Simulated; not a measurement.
Input and output for ZnS (wurtzite type): DFT, PBE, all-electron LAPW, scalar-relativistic. This run: volume at 0.8 of the series' base cell.

The cell comes from a relaxation on PAW files under the same functional, begun from a prototype that needn't be the stable phase.

Command: `dft run input.yaml --threads 1 --pin off --max-ram 3072MiB --backend cpu --events-out ev --progress --plain --runs-dir out` It took 74 s on 1 thread of Intel(R) Xeon(R) Platinum 8375C CPU @ 2.90GHz (Ice Lake), on a shared host, peak memory 0.56 GiB.

```yaml
crystal:
  lattice:
    - [3.552660533, 0.0, 0.0]
    - [-1.7763302665, 3.0766942726, 0.0]
    - [0.0, 0.0, 5.9093264903]
  atoms:
    - { symbol: Zn, position: [0.3333333333, 0.6666666667, 0.0030793328] }
    - { symbol: Zn, position: [0.6666666667, 0.3333333333, 0.5030793328] }
    - { symbol: S, position: [0.3333333333, 0.6666666667, 0.3729206672] }
    - { symbol: S, position: [0.6666666667, 0.3333333333, 0.8729206672] }
kpoints:
  mp_grid: { grid: [10, 10, 6] }
scf:
  occupations: { method: fermi_dirac, width: 0.05 }
hamiltonian:
  xc: pbe
  pseudopotentials: { kind: all_electron, lapw: { basis_error: 0.001 } }
output:
  forces: true
  stress: true
  eigenvalues: true
  populations: true
```

Output:

```
Zn: projections on atomic orbitals take those of the free atom 1s2 2s2 2p6 3s2 3p6 3d10 4s2, of charge +0.00 (hamiltonian.pseudopotentials.projection_atoms)
S: projections on atomic orbitals take those of the free atom 1s2 2s2 2p6 3s2 3p4, of charge +0.00 (hamiltonian.pseudopotentials.projection_atoms)
LAPW: plane waves up to 9.363 Å⁻¹, error target 1.0e-3 eV per atom; small_component_spin mean_spin; S in spheres of 0.976 Å, 14 of its electrons in bands, Dirac shells []; Zn in spheres of 1.210 Å, 20 of its electrons in bands, Dirac shells [] (how accurate: hamiltonian.pseudopotentials.lapw.basis_error, Limitations)
Engine: dft
Pseudopotentials: kind: all_electron
Pseudopotential: Zn, LAPW, valence charge 20, lapw/all_electron/scalar/gaussian/Zn, Koelling and Harmon's equation, gaussian nucleus
Pseudopotential: S, LAPW, valence charge 14, lapw/all_electron/scalar/gaussian/S, Koelling and Harmon's equation, gaussian nucleus
Functional definition: PBE
  parameter kappa = 0.804
  parameter beta = 0.06672455060314922
  exchange = pbe_x(kappa = kappa, mu = beta*pi^2/3)
  correlation = pbe_c(beta = beta)
Crystal: 4 atoms, lattice volume = 64.592 Å³
Basis set: ecut = 334.01602102251 eV, 893 PW (Γ), exchange–correlation at level 2
Bands: 41, of which v1, the nominal top of the filled ones, is band 34 counted from 1 (33 counted from 0)
Symmetry: 12 space group operations
Space group: P63mc (ITA 186), of the structure as read, at distance tolerance 4.0e-5 Å
k-points: 56 of 600 (time reversal used)
Non-local potential: Zn, projectors of the file, none
Non-local potential: S, projectors of the file, none
Initial density: superposition of atomic densities (chi_scale 0.1, normalization cell, long waves kept (reshape's long-wave potential 0.00 eV rms))
Initial wavefunctions: plane waves of lowest kinetic energy (no species holds an atomic orbital)
Functional: x = pbe(κ = 0.804, μ = 0.2195149727645171), c = pbe(β = 0.06672455060314922)
iter 1 solved again at ethr=3.05e-3 eV; its pass at ethr=1.00e-1 eV (dr2=2.07e0 eV) is discarded
SCF iter   1: F=—  HF=-119474.587009 eV  |F-HF|=—  |Δ(HF+E_count)|=         —  Δρ=4.78e-2  dr2=2.08e0  ethr=3.05e-3  ⟨swp⟩=2.0  Hψ=15645  notcnv=0
preconditioner: auto → Resta (q_TF=auto, 2.752 Å⁻¹)  ε∞=6.1  [insulator: Δε(μ)=3.118 eV  Ē_g=12.221 eV  σ=0.050 eV  W_gap=1.00  n_scr=22 (ndim 8)  ℏωp=27.7 eV  f_vac=0.044  D(μ)=0.00/eV (n_scr^D=0)  ε∞_Penn≈6.1]
SCF iter   2: F=—  HF=-119473.900873 eV  |F-HF|=—  |Δ(HF+E_count)|=   6.86e-1  Δρ=2.23e-2  dr2=4.28e-1  ethr=3.05e-3  ⟨swp⟩=2.9  Hψ=6757  notcnv=0
SCF iter   3: F=—  HF=-119473.699867 eV  |F-HF|=—  |Δ(HF+E_count)|=   2.01e-1  Δρ=1.68e-2  dr2=2.47e-1  ethr=6.30e-4  ⟨swp⟩=2.0  Hψ=6642  notcnv=0
SCF iter   4: F=—  HF=-119473.624432 eV  |F-HF|=—  |Δ(HF+E_count)|=   7.54e-2  Δρ=8.21e-3  dr2=6.08e-2  ethr=3.63e-4  ⟨swp⟩=2.0  Hψ=6640  notcnv=0
iter 5 solved again at ethr=5.04e-6 eV; its pass at ethr=8.95e-5 eV (dr2=3.43e-3 eV) is discarded
SCF iter   5: F=—  HF=-119473.621205 eV  |F-HF|=—  |Δ(HF+E_count)|=         —  Δρ=1.87e-3  dr2=3.39e-3  ethr=5.04e-6  ⟨swp⟩=2.0  Hψ=11332  notcnv=0
the basis was enlarged: its passes take 454.1 KiB over the memory plan, 1 of 1 planned eigensolver slots
SCF iter   6: F=—  HF=-119473.622652 eV  |F-HF|=—  |Δ(HF+E_count)|=   1.45e-3  Δρ=4.99e-4  dr2=2.65e-4  ethr=4.99e-6  ⟨swp⟩=2.8  Hψ=6343  notcnv=0
SCF iter   7: F=—  HF=-119473.622999 eV  |F-HF|=—  |Δ(HF+E_count)|=   3.47e-4  Δρ=1.06e-4  dr2=1.11e-5  ethr=3.89e-7  ⟨swp⟩=3.0  Hψ=6879  notcnv=0
SCF iter   8: F=—  HF=-119473.623020 eV  |F-HF|=—  |Δ(HF+E_count)|=   2.06e-5  Δρ=2.61e-5  dr2=5.10e-7  ethr=1.63e-8  ⟨swp⟩=3.0  Hψ=6980  notcnv=0
SCF iter   9: F=-119473.623021 eV  HF=-119473.623021 eV  |F-HF|=2.33e-9  |Δ(HF+E_count)|=   5.94e-7  Δρ=5.01e-6  dr2=1.88e-8  ethr=7.50e-10  ⟨swp⟩=3.0  Hψ=6892  notcnv=0
SCF 1 converged in 9 iterations: F = -119473.623021 eV  dr2 = 1.88e-8
SCF converged after 9 iterations
Free energy (F): -119473.623021 eV
Harris-Foulkes:  -119473.623021 eV  (|F-HF|=2.33e-9)
Internal energy: -119473.623021 eV  (E = F + TS)
E sigma→0 (E₀):  -119473.623021 eV
Fermi energy:    12.155715 eV
--- Per-component energies (eV) ---
  E_band       = -3587.642279
  E_kinetic    = 121396.197026
  E_xc         = -5303.530147
  E_electrostatic = -235566.289899  (all electrons and nuclei)
  E_smearing   = -0.000000  (= −TS)
  E_closure    = 0.000000  (closes the sum)
  E_atoms      = -119460.994694  (free atoms, spherical and without spin; not in F)
  Σ components = -119473.623021   (vs F -119473.623021, Δ=0.00e0)
  Basis errors (estimates in eV, not in F): energy 4.5e-4 per atom: plane waves 4.1e-4 (2.4e-4 summed), levels above the bands 1.6e-52, relativity 2.3e-8, radial functions 4.1e-5, core shells 1.4e-10; eigenvalues (radial functions only) 1.2e-6; not estimated: angular momenta, meshes, grids; target (lapw.basis_error) 1.0e-3; muffin-tin radii S 0.976 Å, Zn 1.210 Å
--- Forces (eV/Å), atoms counted from 1 ---
  atom   1  Zn     0.00000000     0.00000000    -0.00018097
  atom   2  Zn    -0.00000000    -0.00000000    -0.00018097
  atom   3  S     -0.00000000     0.00000000     0.00017549
  atom   4  S     -0.00000000    -0.00000000     0.00017549
  max |Σ_I F_I| component: 1.10e-5 eV/Å
--- Stress (GPa, compression-positive) ---
       25.177748      -0.000000       0.000000
        0.000000      25.177748       0.000000
        0.000000       0.000000      25.184046
  P = ⅓ Tr σ = 25.1798 GPa (251.798 kbar)
--- Band table (eV; the first three rows and the last of 56) ---
  k-point 0: bands = ["-194.5126", "-194.5126", "-139.2781", "-139.2781", "-139.2700", "-139.2700", "-139.2700", "-139.2700", "-114.9981", "-114.9980", "-69.1658", "-69.1653", "-69.1650", "-69.1650", "-69.1649", "-69.1649", "-4.2028", "-2.8835", "3.1883", "3.2528", "3.2528", "3.3761", "3.3761", "3.6348", "3.9125", "3.9125", "4.0357", "4.0357", "4.2861", "9.4144", "9.4144", "10.4066", "10.6166", "10.6166", "13.6692", "14.1436", "16.7173", "16.7173", "16.7616", "18.2909", "18.2909"]
  k-point 1: bands = ["-194.5126", "-194.5126", "-139.2781", "-139.2781", "-139.2700", "-139.2700", "-139.2700", "-139.2700", "-114.9981", "-114.9980", "-69.1658", "-69.1653", "-69.1650", "-69.1650", "-69.1649", "-69.1649", "-4.1308", "-2.9947", "3.1744", "3.2581", "3.2581", "3.3646", "3.3646", "3.3967", "3.9232", "3.9232", "4.0301", "4.0301", "4.8245", "9.4868", "9.4868", "9.7633", "10.5261", "10.5261", "14.2023", "14.2131", "16.6403", "16.7575", "16.7575", "18.0887", "18.0887"]
  k-point 2: bands = ["-194.5126", "-194.5126", "-139.2781", "-139.2781", "-139.2700", "-139.2700", "-139.2699", "-139.2699", "-114.9981", "-114.9980", "-69.1657", "-69.1654", "-69.1650", "-69.1650", "-69.1649", "-69.1649", "-3.9252", "-3.2762", "3.1446", "3.1970", "3.2746", "3.2746", "3.3358", "3.3358", "3.9507", "3.9507", "4.0126", "4.0126", "5.8564", "8.4893", "9.6895", "9.6895", "10.2874", "10.2874", "14.4168", "14.8235", "16.8087", "16.9118", "16.9118", "17.6511", "17.6511"]
  k-point 55: bands = ["-194.5126", "-194.5126", "-139.2781", "-139.2781", "-139.2700", "-139.2700", "-139.2700", "-139.2700", "-114.9980", "-114.9980", "-69.1656", "-69.1656", "-69.1653", "-69.1653", "-69.1652", "-69.1652", "-2.5040", "-2.5040", "3.2739", "3.2739", "3.4256", "3.4256", "3.7185", "3.7185", "3.9323", "3.9323", "4.4247", "4.4247", "4.9526", "4.9526", "6.6779", "6.6779", "8.6394", "8.6394", "15.1015", "15.1015", "16.7346", "16.7346", "18.4455", "18.4455", "20.0502"]
--- Löwdin populations: 4 sites ---
  site symbol       q [e]
     0     Zn     28.6689
     1     Zn     28.6689
     2      S     17.0884
     3      S     17.0884
  spilling = 0.005278 (of n_electrons = 92.000000)
```

populations.tsv:

```
# site	symbol	l	j	q
# orbitals = lowdin
# n_electrons = 92.000000
# spilling = 0.005278
# projection_atom_Zn: 1s2 2s2 2p6 3s2 3p6 3d10 4s2
# projection_atom_S: 1s2 2s2 2p6 3s2 3p4
0	Zn	0_1S	-	1.999993
0	Zn	0_2S	-	1.999638
0	Zn	0_3S	-	1.990298
0	Zn	0_4S	-	0.721503
0	Zn	1_2P	-	5.999999
0	Zn	1_3P	-	5.999546
0	Zn	2_3D	-	9.957892
1	Zn	0_1S	-	1.999993
1	Zn	0_2S	-	1.999638
1	Zn	0_3S	-	1.990298
1	Zn	0_4S	-	0.721503
1	Zn	1_2P	-	5.999999
1	Zn	1_3P	-	5.999546
1	Zn	2_3D	-	9.957892
2	S	0_1S	-	1.999957
2	S	0_2S	-	1.996925
2	S	0_3S	-	1.818306
2	S	1_2P	-	5.999552
2	S	1_3P	-	5.273624
3	S	0_1S	-	1.999957
3	S	0_2S	-	1.996925
3	S	0_3S	-	1.818306
3	S	1_2P	-	5.999552
3	S	1_3P	-	5.273624
```

Next run (volume at 0.72 of the series' base cell), as changes to the input before:

```diff
   lattice:
-    - [3.552660533, 0.0, 0.0]
-    - [-1.7763302665, 3.0766942726, 0.0]
-    - [0.0, 0.0, 5.9093264903]
+    - [3.4031026285, 0.0, 0.0]
+    - [-1.7015513142, 2.947173328, 0.0]
+    - [0.0, 0.0, 5.7961260911]
   atoms:
-    - { symbol: Zn, position: [0.3333333333, 0.6666666667, 0.0030793328] }
-    - { symbol: Zn, position: [0.6666666667, 0.3333333333, 0.5030793328] }
-    - { symbol: S, position: [0.3333333333, 0.6666666667, 0.3729206672] }
-    - { symbol: S, position: [0.6666666667, 0.3333333333, 0.8729206672] }
+    - { symbol: Zn, position: [0.3333333333, 0.6666666667, 0.0065851619] }
+    - { symbol: Zn, position: [0.6666666667, 0.3333333333, 0.5065851619] }
+    - { symbol: S, position: [0.3333333333, 0.6666666667, 0.3694148381] }
+    - { symbol: S, position: [0.6666666667, 0.3333333333, 0.8694148381] }
 kpoints:
```

Results part of the output:

```
SCF 1 converged in 9 iterations: F = -119472.212108 eV  dr2 = 1.55e-8
SCF converged after 9 iterations
Free energy (F): -119472.212108 eV
Harris-Foulkes:  -119472.212108 eV  (|F-HF|=1.04e-8)
Internal energy: -119472.212108 eV  (E = F + TS)
E sigma→0 (E₀):  -119472.212108 eV
Fermi energy:    14.070013 eV
--- Per-component energies (eV) ---
  E_band       = -3485.173914
  E_kinetic    = 121414.695815
  E_xc         = -5306.929832
  E_electrostatic = -235579.978090  (all electrons and nuclei)
  E_smearing   = -0.000000  (= −TS)
  E_closure    = 0.000000  (closes the sum)
  E_atoms      = -119460.994694  (free atoms, spherical and without spin; not in F)
  Σ components = -119472.212108   (vs F -119472.212108, Δ=0.00e0)
  Basis errors (estimates in eV, not in F): energy 4.6e-4 per atom: plane waves 4.1e-4 (2.4e-4 summed), levels above the bands 4.2e-55, relativity 4.9e-8, radial functions 4.6e-5, core shells 2.3e-10; eigenvalues (radial functions only) 1.3e-6; not estimated: angular momenta, meshes, grids; target (lapw.basis_error) 1.0e-3; muffin-tin radii S 0.943 Å, Zn 1.160 Å
--- Forces (eV/Å), atoms counted from 1 ---
  atom   1  Zn     0.00000000     0.00000000    -0.00077451
  atom   2  Zn    -0.00000000     0.00000000    -0.00077451
  atom   3  S      0.00000000    -0.00000000     0.00077272
  atom   4  S     -0.00000000     0.00000000     0.00077272
  max |Σ_I F_I| component: 3.58e-6 eV/Å
--- Stress (GPa, compression-positive) ---
       46.431233      -0.000000       0.000000
       -0.000000      46.431233       0.000000
        0.000000       0.000000      46.465180
  P = ⅓ Tr σ = 46.4425 GPa (464.425 kbar)
--- Band table (eV; the first three rows and the last of 56) ---
  k-point 0: bands = ["-192.7815", "-192.7815", "-137.5454", "-137.5454", "-137.5279", "-137.5279", "-137.5279", "-137.5279", "-113.5352", "-113.5352", "-67.7073", "-67.7063", "-67.6997", "-67.6997", "-67.6995", "-67.6995", "-3.2169", "-1.7005", "4.4059", "4.5640", "4.5640", "4.6022", "4.7197", "4.7197", "5.3273", "5.3273", "5.4713", "5.4713", "5.7073", "11.3233", "11.3233", "12.2613", "12.6961", "12.6961", "16.0601", "16.5876", "18.3975", "18.7044", "18.7044", "20.3380", "20.3380"]
  k-point 1: bands = ["-192.7815", "-192.7815", "-137.5454", "-137.5454", "-137.5279", "-137.5279", "-137.5279", "-137.5279", "-113.5352", "-113.5352", "-67.7072", "-67.7064", "-67.6997", "-67.6997", "-67.6995", "-67.6995", "-3.1363", "-1.8326", "4.3879", "4.4649", "4.5710", "4.5710", "4.7055", "4.7055", "5.3398", "5.3398", "5.4648", "5.4648", "6.1838", "11.4046", "11.4046", "11.5437", "12.5906", "12.5906", "16.6456", "16.6826", "18.3133", "18.7472", "18.7472", "20.1296", "20.1296"]
  k-point 2: bands = ["-192.7815", "-192.7815", "-137.5454", "-137.5454", "-137.5279", "-137.5279", "-137.5279", "-137.5279", "-113.5352", "-113.5352", "-67.7070", "-67.7065", "-67.6996", "-67.6996", "-67.6996", "-67.6996", "-2.9050", "-2.1628", "4.3343", "4.3452", "4.5925", "4.5925", "4.6697", "4.6697", "5.3720", "5.3720", "5.4445", "5.4445", "7.2489", "10.1244", "11.6330", "11.6330", "12.3145", "12.3145", "16.8192", "17.3013", "18.7226", "18.9099", "18.9099", "19.6779", "19.6779"]
  k-point 55: bands = ["-192.7815", "-192.7815", "-137.5454", "-137.5454", "-137.5279", "-137.5279", "-137.5279", "-137.5279", "-113.5351", "-113.5351", "-67.7067", "-67.7067", "-67.7004", "-67.7004", "-67.7002", "-67.7002", "-1.1698", "-1.1698", "4.4822", "4.4822", "4.6787", "4.6787", "5.1028", "5.1028", "5.3529", "5.3529", "5.9525", "5.9525", "6.4299", "6.4299", "8.1290", "8.1290", "10.1954", "10.1954", "16.9611", "16.9611", "18.4242", "18.4242", "20.8375", "20.8375", "22.2600"]
--- Löwdin populations: 4 sites ---
  site symbol       q [e]
     0     Zn     28.6413
     1     Zn     28.6413
     2      S     17.0939
     3      S     17.0939
  spilling = 0.005757 (of n_electrons = 92.000000)
```

Next run (volume at 0.64 of the series' base cell), as changes to the input before:

```diff
   lattice:
-    - [3.4031026285, 0.0, 0.0]
-    - [-1.7015513142, 2.947173328, 0.0]
-    - [0.0, 0.0, 5.7961260911]
+    - [3.185670034, 0.0, 0.0]
+    - [-1.592835017, 2.7588711775, 0.0]
+    - [0.0, 0.0, 5.8794109174]
   atoms:
-    - { symbol: Zn, position: [0.3333333333, 0.6666666667, 0.0065851619] }
-    - { symbol: Zn, position: [0.6666666667, 0.3333333333, 0.5065851619] }
-    - { symbol: S, position: [0.3333333333, 0.6666666667, 0.3694148381] }
-    - { symbol: S, position: [0.6666666667, 0.3333333333, 0.8694148381] }
+    - { symbol: Zn, position: [0.3333333333, 0.6666666667, 0.0170222825] }
+    - { symbol: Zn, position: [0.6666666667, 0.3333333333, 0.5170222825] }
+    - { symbol: S, position: [0.3333333333, 0.6666666667, 0.3589777175] }
+    - { symbol: S, position: [0.6666666667, 0.3333333333, 0.8589777175] }
 kpoints:
   mp_grid: { grid: [10, 10, 6] }
+  band_path:
+    path:
+      - [0.0, 0.0, 0.0]
+      - [0.5, 0.0, 0.0]
+      - [0.3333333333, 0.3333333333, 0.0]
+      - [0.0, 0.0, 0.0]
+      - [0.0, 0.0, 0.5]
+      - [0.5, 0.0, 0.5]
+      - [0.3333333333, 0.3333333333, 0.5]
+      - [0.0, 0.0, 0.5]
+      - [0.5, 0.0, 0.5]
+    npoints: 8
 scf:
   populations: true
+  dos: { projected: true, de: 0.2, e_range: [-14, 8] }
```

Command: `dft run input.yaml --threads 1 --pin off --max-ram 3072MiB --backend cpu --events-out ev --progress --plain --runs-dir out` It took 89 s on 1 thread of Intel(R) Xeon(R) Platinum 8375C CPU @ 2.90GHz (Ice Lake), on a shared host, peak memory 0.58 GiB.

Results part of the output:

```
SCF 1 converged in 9 iterations: F = -119469.731848 eV  dr2 = 1.83e-8
NSCF: frozen V_eff on 65 k-points
SCF converged after 9 iterations
Free energy (F): -119469.731848 eV
Harris-Foulkes:  -119469.731848 eV  (|F-HF|=6.29e-9)
Internal energy: -119469.731848 eV  (E = F + TS)
E sigma→0 (E₀):  -119469.731848 eV
Entropy (-TS):   -0.000000 eV (-0.000 meV/atom)
Fermi energy:    16.147747 eV
--- Per-component energies (eV) ---
  E_band       = -3357.351143
  E_kinetic    = 121437.390607
  E_xc         = -5310.878515
  E_electrostatic = -235596.243939  (all electrons and nuclei)
  E_smearing   = -0.000000  (= −TS)
  E_closure    = 0.000000  (closes the sum)
  E_atoms      = -119460.994694  (free atoms, spherical and without spin; not in F)
  Σ components = -119469.731848   (vs F -119469.731848, Δ=0.00e0)
  Basis errors (estimates in eV, not in F): energy 4.5e-4 per atom: plane waves 4.1e-4 (2.4e-4 summed), levels above the bands 5.0e-57, relativity 4.6e-8, radial functions 4.2e-5, core shells 6.3e-10; eigenvalues (radial functions only) 1.0e-6; not estimated: angular momenta, meshes, grids; target (lapw.basis_error) 1.0e-3; muffin-tin radii S 0.907 Å, Zn 1.103 Å
--- Forces (eV/Å), atoms counted from 1 ---
  atom   1  Zn     0.00000000     0.00000000     0.00112682
  atom   2  Zn     0.00000000     0.00000000     0.00112682
  atom   3  S     -0.00000000     0.00000000    -0.00111677
  atom   4  S     -0.00000000     0.00000000    -0.00111677
  max |Σ_I F_I| component: 2.01e-5 eV/Å
--- Stress (GPa, compression-positive) ---
       78.470601       0.000000       0.000000
        0.000000      78.470601       0.000000
        0.000000       0.000000      78.523141
  P = ⅓ Tr σ = 78.4881 GPa (784.881 kbar)
--- Band table (eV; the first three rows and the last of 56) ---
  k-point 0: bands = ["-190.5781", "-190.5781", "-135.3551", "-135.3551", "-135.3034", "-135.3034", "-135.3034", "-135.3034", "-111.7684", "-111.7684", "-65.9596", "-65.9583", "-65.9242", "-65.9242", "-65.9241", "-65.9241", "-1.9568", "-0.3328", "5.6360", "5.8070", "6.2823", "6.2823", "6.4841", "6.4841", "7.0586", "7.0586", "7.1896", "7.1896", "7.2230", "13.9705", "14.0284", "14.0284", "15.4810", "15.4810", "18.0407", "20.2851", "20.8979", "21.6723", "21.6723", "23.1632", "23.1632"]
  k-point 1: bands = ["-190.5781", "-190.5781", "-135.3551", "-135.3551", "-135.3034", "-135.3034", "-135.3034", "-135.3034", "-111.7684", "-111.7684", "-65.9595", "-65.9584", "-65.9242", "-65.9242", "-65.9241", "-65.9241", "-1.8731", "-0.4802", "5.6236", "5.7881", "6.2928", "6.2928", "6.4670", "6.4670", "7.0697", "7.0697", "7.1837", "7.1837", "7.5954", "13.1259", "14.1130", "14.1130", "15.3668", "15.3668", "18.9240", "20.3108", "20.8353", "21.7221", "21.7221", "22.9888", "22.9888"]
  k-point 2: bands = ["-190.5781", "-190.5781", "-135.3551", "-135.3551", "-135.3034", "-135.3034", "-135.3034", "-135.3034", "-111.7684", "-111.7684", "-65.9592", "-65.9586", "-65.9242", "-65.9242", "-65.9241", "-65.9241", "-1.6316", "-0.8420", "5.6310", "5.7384", "6.3234", "6.3234", "6.4235", "6.4235", "7.0987", "7.0987", "7.1651", "7.1651", "8.5752", "11.5473", "14.3513", "14.3513", "15.0705", "15.0705", "20.3894", "20.6058", "20.6917", "21.8909", "21.8909", "22.5983", "22.5983"]
  k-point 55: bands = ["-190.5781", "-190.5781", "-135.3551", "-135.3551", "-135.3034", "-135.3034", "-135.3034", "-135.3034", "-111.7682", "-111.7682", "-65.9586", "-65.9586", "-65.9264", "-65.9264", "-65.9258", "-65.9258", "0.6288", "0.6288", "5.9547", "5.9547", "6.1567", "6.1567", "6.8533", "6.8533", "7.0891", "7.0891", "7.8469", "7.8469", "8.3867", "8.3867", "10.0922", "10.0922", "11.9239", "11.9239", "18.8875", "18.8875", "20.0787", "20.0787", "24.1216", "24.1216", "25.4818"]
--- Löwdin populations: 4 sites ---
  site symbol       q [e]
     0     Zn     28.6163
     1     Zn     28.6163
     2      S     17.0907
     3      S     17.0907
  spilling = 0.006368 (of n_electrons = 92.000000)
```
